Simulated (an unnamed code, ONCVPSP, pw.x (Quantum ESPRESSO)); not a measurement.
## Mo: does the ONCV potential hold in the solid?

```
Element                 : Mo (Z = 42)
Generator               : ONCVPSP 4.0.1.1 (patched build)
Type                    : optimised norm-conserving Vanderbilt (ONCV)
Functional              : PBE
Relativity              : scalar-relativistic
Frozen core             : [Kr]
Valence charge          : 6
Reference configuration : 4d5 5s1
Partial waves           : 5s: rc 3.05 bohr, ncon 5, nbas 9, qcut 1.8 1/bohr, 1 projector; p scattering state at 0.24 Ha: rc 3.25 bohr, ncon 4, nbas 8, qcut 2.7 1/bohr, 2 projectors, debl 2.1 Ha; 4d: rc 2.05 bohr, ncon 4, nbas 9, qcut 7.7 1/bohr, 2 projectors, debl 3.9 Ha
Local potential         : polynomial inside 1.65 bohr (lpopt 5, dvloc0 6 Ha)
Core correction         : none
```

In the p channel the program set the typed energies aside and used 0.050, 2.150 Ha.

Crystal test: bcc Mo in pw.x 7.5, no spin, 15³ k-points, Fermi–Dirac smearing 0.01 Ry, cutoffs 55/220 Ry. The lattice is a test structure that the element need not adopt, and mesh and smearing are coarse.

pw.x input:

```
&control
  calculation='scf', prefix='x', pseudo_dir='./', outdir='./tmp', tstress=.true., disk_io='none'
/
&system
  ibrav=0, nat=1, ntyp=1, ecutwfc=55, ecutrho=220, nbnd=10,
  occupations='smearing', smearing='fd', degauss=0.01
/
&electrons
  conv_thr=1e-09, mixing_beta=0.4, electron_maxstep=70
/
ATOMIC_SPECIES
Mo 1.0 Mo.UPF
CELL_PARAMETERS angstrom
  -1.58082582 1.58082582 1.58082582
  1.58082582 -1.58082582 1.58082582
  1.58082582 1.58082582 -1.58082582
ATOMIC_POSITIONS crystal
Mo 0.0000 0.0000 0.0000
K_POINTS automatic
15 15 15 0 0 0
```

```bash
pw.x < Mo.scf.in > Mo.scf.out
```

Task: How does the run end?

Result: It converges; the pressure is -2.72 GPa against -0.00 GPa from all-electron LAPW. The largest radius (3.25 bohr) exceeds half the bond length (2.59 bohr), so the spheres overlap, which is one possible source of error among others. The log shows:

```
     number of electrons       =         6.00
     number of Kohn-Sham states=           10
     kinetic-energy cutoff     =      55.0000  Ry
     charge density cutoff     =     220.0000  Ry
     scf convergence threshold =      1.0E-09
     Exchange-correlation= PBE
     number of k points=   120  Fermi-Dirac smearing, width (Ry)=  0.0100
     iteration #  1     ecut=    55.00 Ry     beta= 0.40
     total energy              =     -16.15372149 Ry
     estimated scf accuracy    <       0.15377826 Ry
     iteration #  2     ecut=    55.00 Ry     beta= 0.40
     total energy              =     -16.15378855 Ry
     estimated scf accuracy    <       0.02126401 Ry
     iteration #  3     ecut=    55.00 Ry     beta= 0.40
     total energy              =     -16.15785369 Ry
     estimated scf accuracy    <       0.00048259 Ry
     iteration #  4     ecut=    55.00 Ry     beta= 0.40
     total energy              =     -16.15800551 Ry
     estimated scf accuracy    <       0.00012977 Ry
     iteration #  5     ecut=    55.00 Ry     beta= 0.40
     total energy              =     -16.15803435 Ry
     estimated scf accuracy    <       0.00000118 Ry
     iteration #  6     ecut=    55.00 Ry     beta= 0.40
     total energy              =     -16.15803817 Ry
     estimated scf accuracy    <       0.00000144 Ry
     iteration #  7     ecut=    55.00 Ry     beta= 0.40
     the Fermi energy is    13.8755 ev
!    total energy              =     -16.15803888 Ry
     estimated scf accuracy    <          2.9E-10 Ry
     smearing contrib. (-TS)   =      -0.00298289 Ry
     The total energy is F=E-TS. E is the sum of the following terms:
     one-electron contribution =       9.57530396 Ry
     hartree contribution      =       0.37681245 Ry
     xc contribution           =      -4.17914661 Ry
     ewald contribution        =     -21.92802579 Ry
     convergence has been achieved in   7 iterations
          total   stress  (Ry/bohr**3)                   (kbar)     P=      -27.20
     Message from routine punch:
     Nothing written, as per user request (disk_io='none')
```

One of the runs behind this, made with ONCVPSP, needed 3.5 s (wall time) on one thread of Arm Neoverse V2. Command: `oncvpsp.x < Mo.dat > Mo.out`. The host was shared, so the time is rough.
